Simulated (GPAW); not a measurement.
TiSe:

```
CELL_PARAMETERS angstrom
3.20359 0.00000 0.00000
0.00000 3.20359 0.00000
0.00000 0.00000 3.20359
ATOMIC_POSITIONS crystal
Ti 0.00000 0.00000 0.00000
Se 0.50000 0.50000 0.50000
```

The cell was built by a generator and needn't be a form met in nature.

```yaml
Program: GPAW 26.7.0
Task: relaxation of cell and atoms
Functional: AM05
Potentials_or_basis: PAW data sets generated in the run's folder for this functional
Cutoff: 600 eV
Basis: pw
k_mesh: 7 × 7 × 7
Occupations: fermi-dirac, width 0.05 eV
Spin: no spin polarisation
```

At the start: pressure -6.0 GPa; volume 16.44 Å³/atom.

Q: Where does the relaxation end?

A: Over 4 steps the energy falls by 13.1 meV/atom and the volume is 15.64 Å³/atom (-4.9 %); space group Pm-3m (No. 221, to 0.05 Å).

Step by step:
```
step  energy change (eV)  largest force (eV/Å)  pressure (GPa)  volume (Å³)
   1              0.0000                0.0000           -5.95        32.88
   2             -0.0126                0.0000           -4.52        32.45
   3             -0.0259                0.0000            0.33        31.20
   4             -0.0262                0.0000           -0.02        31.28
```

Final structure:
```xyz
2
Lattice="3.1509 0.0000 0.0000 0.0000 3.1509 0.0000 0.0000 0.0000 3.1509" Properties=species:S:1:pos:R:3 pbc="T T T"
Ti    0.0000    0.0000    0.0000
Se    1.5755    1.5755    1.5755
```

Caveat: the real-space grid changes only in steps as the cell moves.

Cost: the AM05 cell relaxation behind this (2 atoms in its input) took 13 s of wall time on one thread of AMD EPYC 9R45 (Zen 5). The host was shared with other jobs, which can slow a run.
